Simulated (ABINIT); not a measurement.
# TePt (F-43m) in ABINIT: reference runs

How does TePt come out in PBE? The cell is run as given and disturbed.

Everything below comes from runs of ABINIT 10.8.3 (patched build). Logs are shortened: lines on timing, memory, paths and dates and some standing lists are left out, and cuts for length are marked. The log counts tension as positive stress, the text compression.

## 1. Starting point

The structure is cubic, space group F-43m (No. 216). Conventional cell: a = 5.746 Å, b = 5.746 Å, c = 5.746 Å, α = 90.00°, β = 90.00°, γ = 90.00°. Around Te (site symmetry -43m) lie 4 Pt at 2.49 Å. Pt (site symmetry -43m) is surrounded by 4 Te at 2.49 Å.

The cell was built by a generator and needn't be a form met in nature.

## 2. Single point, PBE

Input file run.abi:

```
pp_dirpath "./"
pseudos "Te.GGA_PBE-JTH.xml, Pt.GGA_PBE-JTH.xml"

acell 4.063075389 4.063075389 4.063075389 Angstrom
rprim
     0.0000000000     0.7071067812     0.7071067812
     0.7071067812     0.0000000000     0.7071067812
     0.7071067812     0.7071067812     0.0000000000
ntypat 2
znucl 52 78
natom 2
typat 1 2
xred
     0.7500000000     0.7500000000     0.7500000000
     0.0000000000     0.0000000000     0.0000000000

ecut 16.0
pawecutdg 32.0
pawxcdev 0

kptopt 1
ngkpt 8 8 8
nshiftk 1
shiftk 0.0 0.0 0.0

ixc 11

nband 12
occopt 3
tsmear 0.00183747

nstep 100
tolvrs 1.0e-9

iomode 3
prtwf 0
prteig 0
prtebands 0
enunit 2
prtden 1
prtvha 1
prtvclmb 1
prtpot 1
```

Potentials or basis: JTH PAW PBE v2.0.

On the command line:

```
abinit run.abi > log 2>&1
```

run.abo:

```text
.Version 10.8.3 of ABINIT
 Symmetries : space group F-4 3 m (#216); Bravais cF (face-center cubic)
================================================================================
 Values of the parameters that define the memory need of the present run
     intxc =       0    ionmov =       0      iscf =      17    lmnmax =      18
     lnmax =       6     mgfft =      30  mpssoang =       3    mqgrid =    3001
     natom =       2  nloc_mem =       2    nspden =       1   nspinor =       1
    nsppol =       1      nsym =      24    n1xccc =       1    ntypat =       2
    occopt =       3   xclevel =       2
       mpw =         992          nfft =       27000          nkpt =          29
 PAW method is used; the additional fine FFT grid is defined by:
   mgfftf=        40    nfftf =     64000
================================================================================
================================================================================

--------------------------------------------------------------------------------
------------- Echo of variables that govern the present computation ------------
--------------------------------------------------------------------------------
 -outvars: echo values of preprocessed input variables --------
            acell      7.6780997141E+00  7.6780997141E+00  7.6780997141E+00 Bohr
              amu      1.27600000E+02  1.95080000E+02
             ecut      1.60000000E+01 Hartree
           enunit           2
              ixc          11
         kptrlatt        8    0    0      0    8    0      0    0    8
          kptrlen      6.14247977E+01
            natom           2
            nband          12
            ngfft          30      30      30
          ngfftdg          40      40      40
             nkpt          29
            nstep         100
             nsym          24
           ntypat           2
           occopt           3
        pawecutdg      3.20000000E+01 Hartree
         pawxcdev           0
        prtebands           0
           prteig           0
           prtpot           1
         prtvclmb           1
           prtvha           1
            prtwf           0
            rprim      0.0000000000E+00  7.0710678120E-01  7.0710678120E-01
                       7.0710678120E-01  0.0000000000E+00  7.0710678120E-01
                       7.0710678120E-01  7.0710678120E-01  0.0000000000E+00
          spgroup         216
           tolvrs      1.00000000E-09
           tsmear      1.83747000E-03 Hartree
            typat      1  2
           useylm           1
           xangst      4.3095422401E+00  4.3095422401E+00  4.3095422401E+00
                       0.0000000000E+00  0.0000000000E+00  0.0000000000E+00
            xcart      8.1438545619E+00  8.1438545619E+00  8.1438545619E+00
                       0.0000000000E+00  0.0000000000E+00  0.0000000000E+00
             xred      7.5000000000E-01  7.5000000000E-01  7.5000000000E-01
                       0.0000000000E+00  0.0000000000E+00  0.0000000000E+00
            znucl       52.00000   78.00000

================================================================================

 chkinp: Checking input parameters for consistency.

================================================================================
== DATASET  1 ==================================================================

--- !DatasetInfo
iteration_state: {dtset: 1, }
dimensions: {natom: 2, nkpt: 29, mband: 12, nsppol: 1, nspinor: 1, nspden: 1, mpw: 992, }
cutoff_energies: {ecut:  16.0, pawecutdg:  32.0, }
electrons: {nelect:   1.60000000E+01, charge:   0.00000000E+00, occopt:   3.00000000E+00, tsmear:   1.83747000E-03, }
meta: {optdriver: 0, ionmov: 0, optcell: 0, iscf: 17, paral_kgb: 0, }
...

 Exchange-correlation functional for the present dataset will be:
  GGA: Perdew-Burke-Ernzerhof functional - ixc=11
  J.P.Perdew, K.Burke, M.Ernzerhof, PRL 77, 3865 (1996)

 Real(R)+Recip(G) space primitive vectors, cartesian coordinates (Bohr,Bohr^-1):
 R(1)=  0.0000000  5.4292364  5.4292364  G(1)= -0.0920940  0.0920940  0.0920940
 R(2)=  5.4292364  0.0000000  5.4292364  G(2)=  0.0920940 -0.0920940  0.0920940
 R(3)=  5.4292364  5.4292364  0.0000000  G(3)=  0.0920940  0.0920940 -0.0920940
 Unit cell volume ucvol=  3.2007094E+02 bohr^3
 Angles (23,13,12)=  6.00000000E+01  6.00000000E+01  6.00000000E+01 degrees

 Coarse grid specifications (used for wave-functions):

 getcut: wavevector=  0.0000  0.0000  0.0000  ngfft=  30  30  30
         ecut(hartree)=     16.000   => boxcut(ratio)=   2.17232

 Fine grid specifications (used for densities):

 getcut: wavevector=  0.0000  0.0000  0.0000  ngfft=  40  40  40
         ecut(hartree)=     32.000   => boxcut(ratio)=   2.04581

[... 49 lines left out ...]
 Cartesian components of stress tensor (hartree/bohr^3)
  sigma(1 1)= -7.35135067E-04  sigma(3 2)=  0.00000000E+00
  sigma(2 2)= -7.35135067E-04  sigma(3 1)=  0.00000000E+00
  sigma(3 3)= -7.35135067E-04  sigma(2 1)=  0.00000000E+00

--- !ResultsGS
iteration_state: {dtset: 1, }
comment   : Summary of ground state results
lattice_vectors:
- [  0.0000000,   5.4292364,   5.4292364, ]
- [  5.4292364,   0.0000000,   5.4292364, ]
- [  5.4292364,   5.4292364,   0.0000000, ]
lattice_lengths: [   7.67810,    7.67810,    7.67810, ]
lattice_angles: [ 60.000,  60.000,  60.000, ] # degrees, (23, 13, 12)
lattice_volume:   3.2007094E+02
convergence: {deltae: -6.878E-12, res2:  4.775E-10, residm:  9.362E-05, diffor: null, }
etotal    :  -3.53268655E+01
entropy   :   0.00000000E+00
fermie    :  -6.90805860E-02
cartesian_stress_tensor: # hartree/bohr^3
- [ -7.35135067E-04,   0.00000000E+00,   0.00000000E+00, ]
- [  0.00000000E+00,  -7.35135067E-04,   0.00000000E+00, ]
- [  0.00000000E+00,   0.00000000E+00,  -7.35135067E-04, ]
pressure_GPa:   2.1628E+01
xred      :
- [  7.5000E-01,   7.5000E-01,   7.5000E-01, Te]
- [  0.0000E+00,   0.0000E+00,   0.0000E+00, Pt]
cartesian_forces: # hartree/bohr
- [  2.71224212E-30,  -1.16238948E-30,  -1.93731580E-30, ]
- [ -2.71224212E-30,   1.16238948E-30,   1.93731580E-30, ]
force_length_stats: {min:   3.52995738E-30, max:   3.52995738E-30, mean:   3.52995738E-30, }
...

 Integrated electronic density in atomic spheres:
 ------------------------------------------------
 Atom  Sphere_radius  Integrated_density
    1        2.31107          3.18634746
    2        2.51622          8.86578245

================================================================================

 ----iterations are completed or convergence reached----

 Mean square residual over all n,k,spin=   54.917E-08; max=  93.624E-06
 reduced coordinates (array xred) for    2 atoms
       0.750000000000      0.750000000000      0.750000000000
       0.000000000000      0.000000000000      0.000000000000
 rms dE/dt=  2.1996E-29; max dE/dt=  4.2073E-29; dE/dt below (all hartree)
    1       0.000000000000     -0.000000000000     -0.000000000000
    2       0.000000000000     -0.000000000000     -0.000000000000

 cartesian coordinates (angstrom) at end:
    1      4.30954224013309     4.30954224013309     4.30954224013309
    2      0.00000000000000     0.00000000000000     0.00000000000000

 cartesian forces (hartree/bohr) at end:
    1      0.00000000000000    -0.00000000000000    -0.00000000000000
    2     -0.00000000000000     0.00000000000000     0.00000000000000
 frms,max,avg= 2.0380218E-30 2.7122421E-30   0.000E+00  0.000E+00  0.000E+00 h/b

 cartesian forces (eV/Angstrom) at end:
    1      0.00000000000000    -0.00000000000000    -0.00000000000000
    2     -0.00000000000000     0.00000000000000     0.00000000000000
 frms,max,avg= 1.0479930E-28 1.3946910E-28   0.000E+00  0.000E+00  0.000E+00 e/A
 length scales=  7.678099714126  7.678099714126  7.678099714126 bohr
              =  4.063075389000  4.063075389000  4.063075389000 angstroms
 Fermi (or HOMO) energy (hartree) =  -0.06908   Average Vxc (hartree)=  -0.37465
 Eigenvalues (hartree) for nkpt=  29  k points:
 kpt#   1, nband= 12, wtk=  0.00195, kpt=  0.0000  0.0000  0.0000 (reduced coord)
  -0.57816   -0.28159   -0.28159   -0.28159   -0.19594   -0.19594    0.01821    0.04805
   0.04805    0.04805    0.14831    0.14831
      occupation numbers for kpt#   1
   2.00000    2.00000    2.00000    2.00000    2.00000    2.00000    0.00000    0.00000
   0.00000    0.00000    0.00000    0.00000
 prteigrs : prtvol=0 or 1, do not print more k-points.

 Fermi (or HOMO) energy (eV) =  -1.87978   Average Vxc (eV)= -10.19481
 Eigenvalues (   eV  ) for nkpt=  29  k points:
 kpt#   1, nband= 12, wtk=  0.00195, kpt=  0.0000  0.0000  0.0000 (reduced coord)
 -15.73247   -7.66237   -7.66237   -7.66237   -5.33176   -5.33176    0.49565    1.30764
   1.30764    1.30764    4.03572    4.03572
 prteigrs : prtvol=0 or 1, do not print more k-points.

--- !EnergyTerms
iteration_state     : {dtset: 1, }
comment             : Components of total free energy in Hartree
kinetic             :  1.03711710302600E+01
hartree             :  6.44267527872840E+00
xc                  : -6.94760556278967E+00
Ewald energy        : -3.31434067713345E+01
psp_core            :  7.10128354385539E+00
local_psp           : -2.07789673909015E+01
PAW spherical_terms :  1.62849398133049E+00
internal            : -3.53263558908514E+01
'-kT*entropy'       : -4.99579600492875E-04
total_energy        : -3.53268554704519E+01
total_energy_eV     : -9.61292709062412E+02
...

--- !EnergyTermsDC
iteration_state     : {dtset: 1, }
comment             : '"Double-counting" decomposition of free energy'
band_energy         : -4.01787099005672E+00
Ewald energy        : -3.31434067713345E+01
psp_core            :  7.10128354385539E+00
xc_dc               : -7.03047628967828E+00
PAW spherical_terms :  1.76410456227417E+00
internal            : -3.53263659449400E+01
'-kT*entropy'       : -4.99579600492875E-04
total_energy_dc     : -3.53268655245405E+01
total_energy_dc_eV  : -9.61292982648101E+02
...

--- !EnergyTermsWithPAWCore
iteration_state     : {dtset: 1, }
comment             : 'Components of total free energy, including PAW core contributions'
Total energy        : -2.52083202740655E+04
Total energy DC     : -2.52083202841196E+04
Total energy (eV)   : -6.85953339589989E+05
Total energy DC (eV): -6.85953339863575E+05
...

 Cartesian components of stress tensor (hartree/bohr^3)
  sigma(1 1)= -7.35135067E-04  sigma(3 2)=  0.00000000E+00
  sigma(2 2)= -7.35135067E-04  sigma(3 1)=  0.00000000E+00
  sigma(3 3)= -7.35135067E-04  sigma(2 1)=  0.00000000E+00

-Cartesian components of stress tensor (GPa)         [Pressure=  2.1628E+01 GPa]
- sigma(1 1)= -2.16284204E+01  sigma(3 2)=  0.00000000E+00
- sigma(2 2)= -2.16284204E+01  sigma(3 1)=  0.00000000E+00
- sigma(3 3)= -2.16284204E+01  sigma(2 1)=  0.00000000E+00

== END DATASET(S) ==============================================================
================================================================================

 -outvars: echo values of variables after computation  --------
            acell      7.6780997141E+00  7.6780997141E+00  7.6780997141E+00 Bohr
           etotal     -3.5326865525E+01
            fcart      2.7122421181E-30 -1.1623894792E-30 -1.9373157986E-30
                      -2.7122421181E-30  1.1623894792E-30  1.9373157986E-30
            rprim      0.0000000000E+00  7.0710678120E-01  7.0710678120E-01
                       7.0710678120E-01  0.0000000000E+00  7.0710678120E-01
                       7.0710678120E-01  7.0710678120E-01  0.0000000000E+00
           strten     -7.3513506725E-04 -7.3513506725E-04 -7.3513506725E-04
                       0.0000000000E+00  0.0000000000E+00  0.0000000000E+00
           xangst      4.3095422401E+00  4.3095422401E+00  4.3095422401E+00
                       0.0000000000E+00  0.0000000000E+00  0.0000000000E+00
             xred      7.5000000000E-01  7.5000000000E-01  7.5000000000E-01
                       0.0000000000E+00  0.0000000000E+00  0.0000000000E+00
 Calculation completed.
```

It took 21 s on 1 thread of Arm Neoverse V1, shared host; peak memory 0.11 GiB.

Results:

* Free energy: -961.2930 eV
* Pressure: 21.6 GPa
* Band gap on the k mesh: none (metal or under the smearing width)

Caveat: so large a pressure means that the cell lies far from this level's equilibrium, or that cutoff or potentials fall short; the atomic spheres overlap.

## 3. Single point, PBE (atoms moved at random, drawn with an rms of 0.05 Å)

Input file run.abi:

```
pp_dirpath "./"
pseudos "Te.GGA_PBE-JTH.xml, Pt.GGA_PBE-JTH.xml"

acell 3*1.0 Angstrom
rprim
     0.0000000000     2.8730281600     2.8730281600
     2.8730281600     0.0000000000     2.8730281600
     2.8730281600     2.8730281600     0.0000000000
ntypat 2
znucl 52 78
natom 2
typat 1 2
xred
     0.7471350000     0.7463560000     0.7382700000
    -0.0094170000    -0.0028070000     0.0070460000
chkprim 0
chksymtnons 0
tolsym 1.0e-6

ecut 16.0
pawecutdg 32.0
pawxcdev 0
pawovlp 30

kptopt 1
ngkpt 8 8 8
nshiftk 1
shiftk 0.0 0.0 0.0

ixc 11

nband 12
occopt 3
tsmear 0.05 eV

nstep 100
tolvrs 1.0e-9

iomode 3
prtwf 0
prtden 0
prteig 0
prtebands 0
```

Potentials or basis: JTH PAW PBE v2.0.

On the command line:

```
abinit run.abi > log 2>&1
```

Wall time 2.4 min (1 thread of Arm Neoverse V1, shared host); peak memory 0.21 GiB.

It converged, with:

| Item | Value |
| --- | --- |
| Free energy | -961.2551 eV |
| Pressure | 22.0 GPa |
| Largest force | 1.144 eV/Å |
| Band gap on the k mesh | none (metal or under the smearing width) |

Forces on the atoms (eV/Å):
```
Te   0.907  0.597 -0.362
Pt  -0.907 -0.597  0.362
```

Stress tensor (GPa, compression positive):
```
21.87  1.72 -3.18
 1.72 22.03 -4.97
-3.18 -4.97 22.12
```

Levels at points of the mesh, in eV from the Fermi level:
```tsv
k point	band 5	band 6	band 7	band 8	band 9	band 10	band 11	band 12
(0.00, 0.00, 0.00)	-3.45	-3.44	2.33	3.05	3.17	3.35	5.93	5.94
(0.50, 0.00, 0.00)	-3.34	-3.21	-2.95	0.85	1.09	3.23	7.17	7.57
(0.00, 0.50, 0.00)	-3.36	-3.22	-3.01	0.77	1.03	3.28	7.18	7.59
(0.50, 0.50, 0.00)	-3.38	-3.07	-3.02	-1.61	-1.52	4.51	4.56	11.62
(0.00, 0.00, 0.50)	-3.35	-3.30	-3.15	0.66	0.77	3.38	7.32	7.50
(0.50, 0.00, 0.50)	-3.38	-3.07	-3.03	-1.64	-1.49	4.49	4.58	11.62
(0.00, 0.50, 0.50)	-3.38	-3.07	-3.04	-1.68	-1.46	4.47	4.60	11.63
(0.50, 0.50, 0.50)	-3.32	-3.20	-2.91	0.93	1.13	3.20	7.20	7.52
```

Caveat: the atomic spheres overlap.
